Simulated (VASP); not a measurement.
# GaP (P6_3mc) in VASP: settings compared

Aim: see how the results for GaP move with the level of theory and the settings. Levels: r2SCAN, PBE. Tasks: single point.

Program: VASP 6.6.1. These are calculated values, not measurements. Logs are shortened: lines on timing, memory, paths and dates and some standing lists are left out, and cuts for length are marked.

## (1) The cell of the first run

It takes space group P6_3mc (No. 186, hexagonal). Conventional cell: a = 3.842 Å, b = 3.842 Å, c = 6.566 Å, α = 90.00°, β = 90.00°, γ = 120.00°. Ga (site symmetry 3m) has 4 P at 2.38 to 2.43 Å as nearest neighbours. P (site symmetry 3m) is surrounded by 4 Ga at 2.38 to 2.43 Å.

The cell was built by a generator and needn't be a form met in nature.

## (2) Single point, r2SCAN (uniaxial_z strain +3.6%)

File POSCAR:

```
GaP
1.0
    3.8421141791      0.0000000000      0.0000000000
   -1.9210570896      3.3273684833      0.0000000000
    0.0000000000      0.0000000000      6.5663860211
Ga P
2 2
Direct
    0.3333333333      0.6666666667      0.0022867976
    0.6666666667      0.3333333333      0.5022867976
    0.3333333333      0.6666666667      0.3727132024
    0.6666666667      0.3333333333      0.8727132024
```

File INCAR.step1:

```
ALGO     = Normal         # electronic algorithm
EDIFF    = 1E-4           # SCF threshold, eV
ENCUT    = 520            # plane-wave cutoff, eV
GGA      = PE             # functional
ISMEAR   = 0              # smearing method
LASPH    = T              # aspherical terms in the spheres
LCHARG   = F              # write CHGCAR
LREAL    = F              # projectors in reciprocal space
LWAVE    = T              # write WAVECAR
NBANDS   = 26             # bands
NELM     = 100            # most SCF steps
PREC     = Accurate       # precision mode
SIGMA    = 0.01           # smearing width, eV
```

File INCAR.step2:

```
ALGO     = Normal         # electronic algorithm
EDIFF    = 1E-6           # SCF threshold, eV
ENCUT    = 520            # plane-wave cutoff, eV
ISIF     = 2              # what is computed and relaxed
ISMEAR   = 0              # smearing method
ISTART   = 1            
LASPH    = T              # aspherical terms in the spheres
LCHARG   = T              # write CHGCAR
LELF     = T              # ELF
LMIXTAU  = T            
LREAL    = F              # projectors in reciprocal space
LVHAR    = T            
LWAVE    = F              # write WAVECAR
METAGGA  = R2SCAN         # meta-GGA
NBANDS   = 26             # bands
NELM     = 100            # most SCF steps
PREC     = Accurate       # precision mode
SIGMA    = 0.01           # smearing width, eV
```

File KPOINTS:

```
k-points
0
Gamma
  12 12 4
```

Potentials or basis: VASP PAW PBE potentials, release 64 (Ga_d, P).

Launch:

```
$ cat potpaw_PBE.64/Ga_d/POTCAR potpaw_PBE.64/P/POTCAR > POTCAR
$ cp INCAR.step1 INCAR
$ mpirun -np 1 vasp_std > vasp.out
$ cp INCAR.step2 INCAR
$ mpirun -np 1 vasp_std > vasp.out
```

OUTCAR:

```text
EDIFF = 1E-6
   ENCUT = 520
   ISIF = 2
   ISMEAR = 0
   ISTART = 1
   LASPH = T
   LREAL = F
   METAGGA = R2SCAN
   NELM = 100
   PREC = Accurate

 ion  position               nearest neighbor table
   1  0.333  0.667  0.002-   4 2.38   4 2.38   4 2.38   3 2.43
   2  0.667  0.333  0.502-   3 2.38   3 2.38   3 2.38   4 2.43
   3  0.333  0.667  0.373-   2 2.38   2 2.38   2 2.38   1 2.43
   4  0.667  0.333  0.873-   1 2.38   1 2.38   1 2.38   2 2.43

  LATTYP: Found a hexagonal cell.
 ALAT       =     3.8421141791
 C/A-ratio  =     1.7090554093

  Lattice vectors:

 A1 = (   3.8421141791,   0.0000000000,   0.0000000000)
 A2 = (  -1.9210570896,   3.3273684833,   0.0000000000)
 A3 = (   0.0000000000,   0.0000000000,   6.5663860211)

Analysis of symmetry for initial positions (statically):
=====================================================================
 Subroutine PRICEL returns:
 Original cell was already a primitive cell.

 Routine SETGRP: Setting up the symmetry group for a
 hexagonal supercell.

 Subroutine GETGRP returns: Found 12 space group operations
 (whereof  6 operations were pure point group operations)
 out of a pool of 24 trial point group operations.

The static configuration has the point symmetry C_3v.
 The point group associated with its full space group is C_6v.

Analysis of symmetry for dynamics (positions and initial velocities):
=====================================================================
 Subroutine PRICEL returns:
 Original cell was already a primitive cell.

 Routine SETGRP: Setting up the symmetry group for a
 hexagonal supercell.

 Subroutine GETGRP returns: Found 12 space group operations
 (whereof  6 operations were pure point group operations)
 out of a pool of 24 trial point group operations.

The dynamic configuration has the point symmetry C_3v.
 The point group associated with its full space group is C_6v.

 Subroutine INISYM returns: Found 12 space group operations
 (whereof  6 operations are pure point group operations),
 and found     1 'primitive' translations

----------------------------------------------------------------------------------------

                                     Primitive cell

  volume of cell :      83.9455

  direct lattice vectors                    reciprocal lattice vectors
     3.842114179  0.000000000  0.000000000     0.260273369  0.150268899  0.000000000
    -1.921057090  3.327368483  0.000000000     0.000000000  0.300537799  0.000000000
     0.000000000  0.000000000  6.566386021     0.000000000  0.000000000  0.152290773

  length of vectors
     3.842114179  3.842114179  6.566386021     0.300537799  0.300537799  0.152290773

  position of ions in fractional coordinates (direct lattice)
     0.333333333  0.666666667  0.002286798
     0.666666667  0.333333333  0.502286798
     0.333333333  0.666666667  0.372713202
     0.666666667  0.333333333  0.872713202

  ion indices of the primitive-cell ions
   primitive index   ion index
                 1           1
                 2           2
                 3           3
                 4           4

----------------------------------------------------------------------------------------

 KPOINTS: k-points

Automatic generation of k-mesh.
 Grid dimensions read from file:
 generate k-points for:   12   12    4

 Generating k-lattice:

  Cartesian coordinates                     Fractional coordinates (reciprocal lattice)
     0.021689447  0.012522408  0.000000000     0.083333333  0.000000000  0.000000000
     0.000000000  0.025044817  0.000000000     0.000000000  0.083333333  0.000000000
     0.000000000  0.000000000  0.038072693     0.000000000  0.000000000  0.250000000

  Length of vectors
     0.025044817  0.025044817  0.038072693

  Shift w.r.t. Gamma in fractional coordinates (k-lattice)
     0.000000000  0.000000000  0.000000000

 Subroutine IBZKPT returns following result:
 ===========================================

 Found     57 irreducible k-points:

 Following reciprocal coordinates:
            Coordinates               Weight
  0.000000  0.000000  0.000000      1.000000
  0.083333  0.000000  0.000000      6.000000
  0.166667  0.000000  0.000000      6.000000
  0.250000  0.000000  0.000000      6.000000
  0.333333  0.000000  0.000000      6.000000
  0.416667 -0.000000  0.000000      6.000000
[... 16 lines left out ...]
  0.250000  0.000000  0.250000     12.000000
  0.333333  0.000000  0.250000     12.000000
 [... further k-points ...]
   k-points           NKPTS =     57   k-points in BZ     NKDIM =     57   number of bands    NBANDS=     26
   number of dos      NEDOS =    301   number of ions     NIONS =      4
   total plane-waves  NPLWV =  45000
   dimension x,y,z NGX =    30 NGY =   30 NGZ =   50
   dimension x,y,z NGXF=    60 NGYF=   60 NGZF=  100
   ions per type =               2   2
   NGX,Y,Z   is equivalent  to a cutoff of  12.98, 12.98, 12.66 a.u.
   NGXF,Y,Z  is equivalent  to a cutoff of  25.96, 25.96, 25.32 a.u.
 SYSTEM =  unknown system
   PREC   = accura    normal or accurate (medium, high low for compatibility)
   ISTART =      1    job   : 0-new  1-cont  2-samecut
   ICHARG =      0    charge: 1-file 2-atom 10-const
   ISPIN  =      1    spin polarized calculation?
   LNONCOLLINEAR =      F non collinear calculations
   LSORBIT =      F    spin-orbit coupling
   LASPH  =      T    aspherical Exc in radial PAW
   ENCUT  =  520.0 eV  38.22 Ry    6.18 a.u.   7.14  7.14 12.21*2*pi/ulx,y,z
   NELM   =    100;   NELMIN=  2; NELMDL=  0     # of ELM steps
   EDIFF  = 0.1E-05   stopping-criterion for ELM
   LREAL  =      F    real-space projection
   EDIFFG = 0.1E-04   stopping-criterion for IOM
   NSW    =      0    number of steps for IOM
   IBRION =     -1    ionic relax: 0-MD 1-quasi-New 2-CG
   NFREE  =      0    steps in history (QN), initial steepest desc. (CG)
   ISIF   =      2    stress and relaxation
   ISYM   =      2    0-nonsym 1-usesym 2-fastsym
   POTIM  = 0.5000    time-step for ionic-motion
   TEBEG  =    0.0;   TEEND  =   0.0 temperature during run
   PSTRESS=    0.0 pullay stress
   NELECT =      36.0000    total number of electrons
   NUPDOWN=      -1.0000    fix difference up-down
   EMIN   =  10.00;   EMAX   =-10.00  energy-range for DOS
   EFERMI =   0.00;   METHOD = LEGACY
   ISMEAR =     0;   SIGMA  =   0.01  broadening in eV -4-tet -1-fermi 0-gaus
   EFERMI_NEDOS =   21; number of points for ismear=-14 and -15
   IALGO  =     38    algorithm
   IMIX   =      4    mixing-type and parameters
     AMIX     =   0.40;   BMIX     =  1.00
     AMIX_MAG =   1.60;   BMIX_MAG =  1.00
  volume/ion in A,a.u.               =      20.99       141.62
  Fermi-wavevector in a.u.,A,eV,Ry     =   1.234553  2.332967 20.736933  1.524122
  Thomas-Fermi vector in A             =   2.369239
   LORBIT       =      0    0 simple, 1 ext, 2 COOP (PROOUT), +10 PAW based schemes
   METAGGA = R2SCAN    functional components
   LHFCALC =     F    Hartree Fock is set to
   AEXX    =    0.0000 exact exchange contribution
   IVDW    =     0    specifies the selected vdW correction
   LEPSILON=     F    determine dielectric tensor
   LRPA    =     F    only Hartree local field effects (RPA)
 non-spin polarized calculation
 Gauss-broadening in eV      SIGMA  =   0.01
  energy-cutoff  :      520.00
  volume of cell :       83.95
 maximum number of plane-waves:      2280
 NGX is ok and might be reduce to    30
   NGX = 15   NGY = 15   NGZ = 25

 number of electron      35.9999990 magnetization

 Free energy of the ion-electron system (eV)
  ---------------------------------------------------
  ext. energy  EPLUGINS =         0.00000000
  ---------------------------------------------------
  free energy    TOTEN  =       -42.82720784 eV

  energy without entropy =      -42.82720784  energy(sigma->0) =      -42.82720784

 E-fermi :   4.3226     XC(G=0): -10.3709

 val. band max:        4.2717656128   @ k =   0.0000   0.0000   0.0000
 cond. band min:       6.0271983058   @ k =   0.4167  -0.0000   0.2500
 fundamental gap:      1.7554326930
 Fermi energy:         4.3225623912

 k-point     1 :       0.0000    0.0000    0.0000
  band No.  band energies     occupation
      1     -10.9100      2.00000
      2     -10.8395      2.00000
      3     -10.8395      2.00000
      4     -10.8395      2.00000
      5     -10.8263      2.00000
      6     -10.8263      2.00000
[... 18 lines left out ...]
     25      10.1096      0.00000
     26      12.7302      0.00000

 k-point     2 :       0.0833    0.0000    0.0000
  band No.  band energies     occupation
      1     -10.9133      2.00000
      2     -10.8465      2.00000
      3     -10.8373      2.00000
      4     -10.8372      2.00000
      5     -10.8235      2.00000
      6     -10.8228      2.00000
[... 18 lines left out ...]
     25      10.4028      0.00000
     26      12.0808      0.00000

 k-point     3 :       0.1667    0.0000    0.0000
  band No.  band energies     occupation
      1     -10.9223      2.00000
      2     -10.8645      2.00000
      3     -10.8316      2.00000
      4     -10.8316      2.00000
      5     -10.8161      2.00000
      6     -10.8136      2.00000
[... 18 lines left out ...]
     25      11.1861      0.00000
     26      11.1971      0.00000

 k-point     4 :       0.2500    0.0000    0.0000
  band No.  band energies     occupation
      1     -10.9338      2.00000
      2     -10.8874      2.00000
      3     -10.8248      2.00000
      4     -10.8246      2.00000
      5     -10.8065      2.00000
      6     -10.8018      2.00000
[... 18 lines left out ...]
     25      11.9612      0.00000
     26      12.1027      0.00000

 k-point     5 :       0.3333    0.0000    0.0000
  band No.  band energies     occupation
      1     -10.9446      2.00000
      2     -10.9090      2.00000
      3     -10.8196      2.00000
      4     -10.8182      2.00000
      5     -10.7976      2.00000
      6     -10.7907      2.00000
[... 18 lines left out ...]
     25      12.1556      0.00000
     26      13.4286      0.00000

 k-point     6 :       0.4167   -0.0000    0.0000
  band No.  band energies     occupation
      1     -10.9519      2.00000
      2     -10.9244      2.00000
      3     -10.8167      2.00000
      4     -10.8139      2.00000
      5     -10.7916      2.00000
      6     -10.7831      2.00000
[... 427 lines left out ...]
 k-point    21 :       0.0833    0.0000    0.2500
  band No.  band energies     occupation
      1     -10.9044      2.00000
      2     -10.8579      2.00000
      3     -10.8355      2.00000
      4     -10.8345      2.00000
      5     -10.8258      2.00000
      6     -10.8249      2.00000
[... 18 lines left out ...]
     25      10.0358      0.00000
     26      12.4385      0.00000

 k-point    22 :       0.1667    0.0000    0.2500
  band No.  band energies     occupation
      1     -10.9145      2.00000
      2     -10.8744      2.00000
      3     -10.8294      2.00000
      4     -10.8281      2.00000
      5     -10.8185      2.00000
      6     -10.8159      2.00000
[... 18 lines left out ...]
     25      10.7835      0.00000
     26      11.7515      0.00000

 k-point    23 :       0.2500    0.0000    0.2500
  band No.  band energies     occupation
      1     -10.9274      2.00000
      2     -10.8950      2.00000
      3     -10.8221      2.00000
      4     -10.8209      2.00000
      5     -10.8091      2.00000
      6     -10.8051      2.00000
[... 18 lines left out ...]
     25      11.7806      0.00000
     26      11.9505      0.00000

 k-point    24 :       0.3333    0.0000    0.2500
  band No.  band energies     occupation
      1     -10.9395      2.00000
      2     -10.9145      2.00000
      3     -10.8160      2.00000
      4     -10.8149      2.00000
      5     -10.8005      2.00000
      6     -10.7960      2.00000
[... 18 lines left out ...]
     25      12.7522      0.00000
     26      12.8485      0.00000

 [... further k-points ...]

------------------------ aborting loop because EDIFF is reached ----------------------------------------

  FORCE on cell =-STRESS in cart. coord.  units (eV):
  Direction    XX          YY          ZZ          XY          YZ          ZX
  --------------------------------------------------------------------------------------
  -------------------------------------------------------------------------------------
  Total       -0.5612943     -0.5612943     -3.4722783      0.0000000     -0.0000000      0.0000000
  in kB      -10.7128164    -10.7128164    -66.2716110      0.0000000     -0.0000000      0.0000000
  external PRESSURE =     -29.2324146 kB  Pullay stress =       0.0000000 kB

 VOLUME and BASIS-vectors are now :
 -----------------------------------------------------------------------------
  energy-cutoff  :      520.00
  volume of cell :       83.95
      direct lattice vectors                 reciprocal lattice vectors
     3.842114179  0.000000000  0.000000000     0.260273369  0.150268899  0.000000000
    -1.921057090  3.327368483  0.000000000     0.000000000  0.300537799  0.000000000
     0.000000000  0.000000000  6.566386021     0.000000000  0.000000000  0.152290773

 POSITION                                       TOTAL-FORCE (eV/Angst)
 -----------------------------------------------------------------------------------
     -0.00000      2.21825      0.01502        -0.000000     -0.000000     -0.007059
      1.92106      1.10912      3.29821         0.000000      0.000000     -0.007059
     -0.00000      2.21825      2.44738         0.000000      0.000000      0.007059
      1.92106      1.10912      5.73057         0.000000      0.000000      0.007059
 -----------------------------------------------------------------------------------
    total drift:                                0.000000      0.000000     -0.014792

  FREE ENERGIE OF THE ION-ELECTRON SYSTEM (eV)
  ---------------------------------------------------
  free  energy   TOTEN  =       -42.8272078447 eV

  energy  without entropy=      -42.8272078447  energy(sigma->0) =      -42.82720784
```

It took 5 min on 1 thread of Intel Xeon Platinum 8488C (Sapphire Rapids), shared host; peak memory 0.27 GiB.

Results:

| Property | Result |
| --- | --- |
| Free energy | -42.8272 eV |
| Pressure | -2.9 GPa |
| Largest force | 0.007 eV/Å |
| Band gap on the k mesh | 1.76 eV, indirect (least direct gap 1.78 eV) |

Forces in eV/Å, atoms in the order of the input:
```
Ga   0.000  0.000 -0.007
Ga   0.000  0.000 -0.007
P    0.000  0.000  0.007
P    0.000  0.000  0.007
```

Stress tensor (GPa, compression positive):
```
-1.07  0.00  0.00
 0.00 -1.07  0.00
 0.00  0.00 -6.63
```

Caveat: the PAW data sets were made with another functional, which shifts forces and pressure a little.

## (3) Single point, PBE (shear_xy strain +2.7%)

File INCAR:

```
PREC     = Accurate       # precision mode
ENCUT    = 520            # plane-wave cutoff, eV
EDIFF    = 1E-6           # SCF threshold, eV
ISMEAR   = -1             # smearing method
SIGMA    = 0.02           # smearing width, eV
LREAL    = F              # projectors in reciprocal space
LASPH    = T              # aspherical terms in the spheres
NELM     = 100            # most SCF steps
ALGO     = Fast           # electronic algorithm
ISIF     = 2              # what is computed and relaxed
LWAVE    = F              # write WAVECAR
LCHARG   = T              # write CHGCAR
GGA      = PE             # functional
LELF     = T              # ELF
LVHAR    = T            
NBANDS   = 26             # bands
```

File KPOINTS:

```
Automatic mesh
0
Gamma
  12 12 4
```

File POSCAR:

```
GaP
1.0
    3.8421141791      0.0511001186      0.0000000000
   -1.8768030887      3.3018184240      0.0000000000
    0.0000000000      0.0000000000      6.3369870885
Ga P
2 2
Direct
    0.3336228101      0.6666140025      0.0006165181
    0.6663771899      0.3333859975      0.5006165181
    0.3283483554      0.6668777928      0.3743834819
    0.6716516446      0.3331222072      0.8743834819
```

Potentials or basis: VASP PAW PBE potentials, release 64 (Ga_d, P).

Launch:

```
$ cat potpaw_PBE.64/Ga_d/POTCAR potpaw_PBE.64/P/POTCAR > POTCAR
$ mpirun -np 1 vasp_std > vasp.out
```

Wall time 5.8 min (1 thread of Intel Xeon Platinum 8488C (Sapphire Rapids), shared host); peak memory 0.47 GiB.

Results (log left out):

```
Free energy            : -18.1913 eV
Pressure               : 2.5 GPa
Largest force          : 0.011 eV/Å
Band gap on the k mesh : 1.26 eV, indirect (least direct gap 1.27 eV)
```

Forces on the atoms (eV/Å):
```
Ga  -0.007 -0.001  0.000
Ga   0.007  0.001  0.000
P   -0.011  0.000  0.000
P    0.011  0.000  0.000
```

Stress tensor (GPa, compression positive):
```
 2.51 -1.45  0.00
-1.45  2.58  0.00
 0.00  0.00  2.42
```

Levels at points of the mesh, in eV from the valence-band top:
| k point | band 14 | band 15 | band 16 | band 17 | band 18 | band 19 | band 20 | band 21 | band 22 | band 23 |
| --- | --- | --- | --- | --- | --- | --- | --- | --- | --- | --- |
| (0.00, 0.00, 0.00) | -1.43 | -1.21 | -0.27 | -0.17 | 0.00 | 1.27 | 1.73 | 3.48 | 3.69 | 3.94 |
| (0.50, 0.00, 0.00) | -5.80 | -4.30 | -2.68 | -2.59 | -1.15 | 1.64 | 2.99 | 3.81 | 4.69 | 5.72 |
| (0.00, 0.50, 0.00) | -5.76 | -4.28 | -2.83 | -2.55 | -1.29 | 1.45 | 2.78 | 3.72 | 4.55 | 5.77 |
| (0.50, 0.50, 0.00) | -5.72 | -4.27 | -2.98 | -2.51 | -1.43 | 1.26 | 2.57 | 3.62 | 4.41 | 5.82 |
| (0.00, 0.00, 0.50) | -4.11 | -0.89 | -0.89 | -0.68 | -0.68 | 2.04 | 2.04 | 4.27 | 4.27 | 4.43 |
| (0.50, 0.00, 0.50) | -6.84 | -2.27 | -2.27 | -2.04 | -2.04 | 1.69 | 1.69 | 3.00 | 3.00 | 6.96 |
| (0.00, 0.50, 0.50) | -6.79 | -2.27 | -2.27 | -2.18 | -2.18 | 1.60 | 1.60 | 2.95 | 2.95 | 6.85 |
| (0.50, 0.50, 0.50) | -6.75 | -2.33 | -2.33 | -2.26 | -2.26 | 1.50 | 1.50 | 2.93 | 2.93 | 6.75 |

A k mesh can miss the band edges.
